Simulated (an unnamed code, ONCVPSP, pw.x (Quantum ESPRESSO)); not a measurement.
**Which Pa potential is closest to all-electron in the fcc crystal?**

All use PBE, scalar-relativistic, no spin, cutoffs from each file’s atomic test, pw.x 7.5; 12³ k-points, Fermi–Dirac smearing 0.01 Ry. Δ is the rms difference from all-electron LAPW of the E(V) curves that follow from fits to the pressures, over ±6 % in volume. Mesh and smearing are coarse and serve the comparison alone. The files are a selection: those with a ghost or negative overlap were mostly not run, and those with noisy or unconverged pressures or nearly equal Δ are left out.

All-electron: a0 = 4.665 Å (V0 = 25.38 Å³/atom), B0 = 92.7 GPa.

Problem. Rank them by Δ, smallest first.
A. optimised norm-conserving Vanderbilt (ONCV), ONCVPSP 4.0.1.1 (patched build), PBE; core [Xe] 4f14, reference 5d10 5f2 6s2 6p6 6d1 7s2; waves: 6s+7s: rc 2.85 bohr, ncon 5, nbas 9, qcut 4.5 1/bohr, 2 projectors; 6p: rc 2.35 bohr, ncon 4, nbas 8, qcut 5 1/bohr, 2 projectors, debl 3.3 Ha; 5d+6d: rc 1.75 bohr, ncon 3, nbas 7, qcut 9.3 1/bohr, 2 projectors; 5f: rc 1.75 bohr, ncon 3, nbas 8, qcut 11.1 1/bohr, 2 projectors, debl 2.7 Ha; local part: polynomial inside 1.70 bohr (lpopt 3, dvloc0 0 Ha); core correction: Teter function, fcfact 2.5, rcfact 1.55.
B. optimised norm-conserving Vanderbilt (ONCV), ONCVPSP 4.0.1.1 (patched build), PBE; core [Xe] 4f14 5d10, reference 5f2 6s2 6p6 6d1 7s2; waves: 6s+7s: rc 2.85 bohr, ncon 4, nbas 8, qcut 3.2 1/bohr, 2 projectors; 6p: rc 2.55 bohr, ncon 4, nbas 8, qcut 5.1 1/bohr, 2 projectors, debl 0.9 Ha; 6d: rc 4.00 bohr, ncon 4, nbas 8, qcut 4 1/bohr, 2 projectors, debl 3.5 Ha; 5f: rc 1.75 bohr, ncon 4, nbas 9, qcut 11.4 1/bohr, 2 projectors, debl 0.3 Ha; local part: polynomial inside 1.65 bohr (lpopt 3, dvloc0 2 Ha); core correction: Teter function fitted to the true core (icmod 2), fcfact 0.6.
C. optimised norm-conserving Vanderbilt (ONCV), ONCVPSP 4.0.1.1 (patched build), PBE; core [Xe] 4f14 5d10, reference 5f2 6s2 6p6 6d1 7s1.5 7p0.5; waves: 6s+7s: rc 2.85 bohr, ncon 5, nbas 9, qcut 3.6 1/bohr, 2 projectors; 6p+7p: rc 3.00 bohr, ncon 4, nbas 9, qcut 4.2 1/bohr, 2 projectors; 6d: rc 4.00 bohr, ncon 5, nbas 9, qcut 3.5 1/bohr, 2 projectors, debl 3.6 Ha; 5f: rc 2.05 bohr, ncon 4, nbas 8, qcut 9.3 1/bohr, 1 projector; local part: polynomial inside 1.65 bohr (lpopt 5, dvloc0 0 Ha); core correction: none.
D. optimised norm-conserving Vanderbilt (ONCV), ONCVPSP 4.0.1.1 (patched build), PBE; core [Xe] 4f14 5d10, reference 5f2 6s2 6p6 6d1 7s2; waves: 6s+7s: rc 2.45 bohr, ncon 3, nbas 7, qcut 3.7 1/bohr, 2 projectors; 6p: rc 2.15 bohr, ncon 4, nbas 9, qcut 3.7 1/bohr, 2 projectors, debl 2.6 Ha; 6d: rc 3.05 bohr, ncon 4, nbas 9, qcut 2.7 1/bohr, 2 projectors, debl 0.7 Ha; 5f: rc 2.00 bohr, ncon 3, nbas 8, qcut 8.7 1/bohr, 2 projectors, debl 1.7 Ha; local part: polynomial inside 2.00 bohr (lpopt 5, dvloc0 0 Ha); core correction: polynomial model core, fcfact 0.75.

Solution. A (1.1 meV/atom), D (1.7 meV/atom), B (3.9 meV/atom), C (9.1 meV/atom).

Run times: 4 of the runs behind this (ONCVPSP) took 8.1 to 9.6 s of wall time each, on one thread of Arm Neoverse N1. Launch command: `oncvpsp.x < Pa.dat > Pa.out`. The machines were shared with other jobs, which can slow a run.
